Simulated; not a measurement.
input.yaml

```yaml
crystal:
  lattice:
    - [3.5992973692, 0.0, 0.0]
    - [-1.7996486846, 3.1170829576, 0.0]
    - [0.0, 0.0, 2.2164995595]
  atoms:
    - { symbol: Be, position: [0.0, 0.0, 0.0] }
    - { symbol: Be, position: [0.3333333333, 0.6666666667, 0.5] }
    - { symbol: Be, position: [0.6666666667, 0.3333333333, 0.5] }
hamiltonian:
  xc: rpbe
  pseudopotentials:
    kind: paw
    paw:
      Be: "pseudopotentials/Be.paw"
basis:
  ecutwfc: 420
  fft_grid_basis: typed
kpoints:
  mp_grid: { grid: [11, 11, 16], shift: [0, 0, 0] }
magnetization:
  spin_polarized: false
scf:
  occupations: { method: fermi_dirac, width: 0.1 }
  lower_state_search: "off"
output:
  stress: true
  write_density: true
  write_potential: true
  elf: true
  volumetric_format: npy
```

Terminal output

```
Engine: dft, x86_64-unknown-linux-gnu
Pseudopotentials: kind: paw
Pseudopotential: Be, paw, valence charge 2, recommended cutoff 420 eV (normal) 
Functional definition: RPBE
  parameter kappa = 0.804
  parameter beta = 0.06672455060314922
  exchange = rpbe_x(kappa = kappa, mu = beta*pi^2/3)
  correlation = pbe_c(beta = beta)
Crystal: 3 atoms, lattice volume = 24.868 Å³
Basis set: ecut = 420 eV, 499 PW (Γ)
Bands: 7, of which v1, the nominal top of the filled ones, is band 3 counted from 1 (2 counted from 0)
Symmetry: 24 space group operations
Space group: P6/mmm (ITA 191), of the structure as read, at distance tolerance 2.9e-5 Å
k-points: 144 of 1936
Non-local potential: Be, projectors of the file, l = 0: 2, l = 1: 2, l = 2: 1
PAW form: soft (Blöchl's): semilocal exchange-correlation on the pseudo side does not see the compensation charge
PAW frozen core: Be, regenerated for the run's functional, and the local potential with it (the file was generated under x = pbe(κ = 0.804, μ = 0.2195149727645171), c = pbe(β = 0.06672455060314922))
PAW one-centre angular grid: Be, 110 points (default); XC on 64 Gauss nodes
Initial density: superposition of atomic densities (neutral atoms: chi_scale 0, normalization atom), corrected by the library's trained network
Initial wavefunctions: pseudopotential atomic-orbital guess
Functional: x = rpbe, c = pbe(β = 0.06672455060314922)
SCF iter   1: F=—  HF=-280.496395 eV  |F-HF|=—  |Δ(HF+E_count)|=         —  Δρ=2.56e-3  dr2=1.41e-3  ethr=1.77e-3  ⟨swp⟩=5.5  Hψ=7708  notcnv=0
SCF iter   2: F=—  HF=-280.496366 eV  |F-HF|=—  |Δ(HF+E_count)|=   2.89e-5  Δρ=1.55e-3  dr2=5.21e-4  ethr=2.35e-5  ⟨swp⟩=1.1  Hψ=2178  notcnv=0
SCF iter   3: F=—  HF=-280.496232 eV  |F-HF|=—  |Δ(HF+E_count)|=   1.35e-4  Δρ=1.08e-4  dr2=5.42e-6  ethr=8.68e-6  ⟨swp⟩=1.4  Hψ=1162  notcnv=0
SCF iter   4: F=—  HF=-280.496230 eV  |F-HF|=—  |Δ(HF+E_count)|=   1.85e-6  Δρ=2.56e-5  dr2=6.62e-8  ethr=9.03e-8  ⟨swp⟩=2.3  Hψ=1389  notcnv=0
iter 5 did not close the SCF: its close was put off for the readings that it lacked (scf_convergence_deferred on its scf_iter line)
SCF iter   5: F=-280.496230 eV  HF=-280.496230 eV  |F-HF|=7.61e-10  |Δ(HF+E_count)|=   1.76e-7  Δρ=2.58e-6  dr2=1.07e-9  ethr=1.10e-9  ⟨swp⟩=2.1  Hψ=1368  notcnv=0
SCF iter   6: F=-280.496230 eV  HF=-280.496230 eV  |F-HF|=2.27e-13  |Δ(HF+E_count)|=   1.08e-9  Δρ=1.61e-7  dr2=4.88e-12  ethr=1.79e-11  ⟨swp⟩=3.4  Hψ=3931  notcnv=0
SCF 1 converged in 6 iterations: F = -280.496230 eV  dr2 = 4.88e-12
SCF converged after 6 iterations
Free energy (F): -280.496230 eV
Harris-Foulkes:  -280.496230 eV  (|F-HF|=2.27e-13)
Internal energy: -280.475674 eV  (E = F + TS)
E sigma→0 (E₀):  -280.485952 eV
Entropy (-TS):   -0.020556 eV (-6.852 meV/atom)
Fermi energy:    8.381684 eV
--- Per-component energies (eV) ---
  E_band       = 17.511193
  E_kinetic    = 61.187470
  E_local      = 8.665045  (includes V_loc(G=0)·N_el)
  E_nonlocal   = 12.725584
  E_hartree    = 0.095796
  E_xc         = -58.775687
  E_vxc        = -61.470274  (∫ρ·V_xc dr)
  E_paw        = -181.267459  (= ΣΔE_a)
  E_vpaw       = -3.788223  (= ΣTr[D̂ρ^β])
  E_aug_tail   = -0.000002  (compensation charges beyond the density's cutoff)
  E_ewald      = -123.087024
  E_core_change = -0.019398  (= ΣΔE_core)
  E_smearing   = -0.020556  (= −TS)
  E_closure    = 0.000000  (closes the sum)
  Σ components = -280.496230   (vs F -280.496230, Δ=0.00e0)
--- Stress (GPa, compression-positive) ---
       -0.197131       0.000000       0.000000
        0.000000      -0.197131       0.000000
        0.000000       0.000000       0.589844
  P = ⅓ Tr σ = 0.0652 GPa (0.652 kbar)
--- Band table (eV; the first three rows and the last of 144) ---
  k-point 0: bands = ["-3.3486", "7.2387", "7.2387", "7.4567", "7.4567", "13.6505", "13.8711"]
  k-point 1: bands = ["-3.2589", "7.3473", "7.3473", "7.5724", "7.5724", "13.3884", "13.8276"]
  k-point 2: bands = ["-2.9900", "7.6710", "7.6710", "7.9189", "7.9189", "12.5164", "13.7035"]
  k-point 143: bands = ["4.2414", "4.9652", "5.7927", "8.0592", "8.4683", "10.3804", "16.0298"]
```

Time and hardware: the RPBE equation of state behind this (3 atoms in its input) took 0.83 s of wall time on 2 threads of Intel Xeon 6975P-C (Granite Rapids). The host was shared, so the time is rough. The program was a development build.
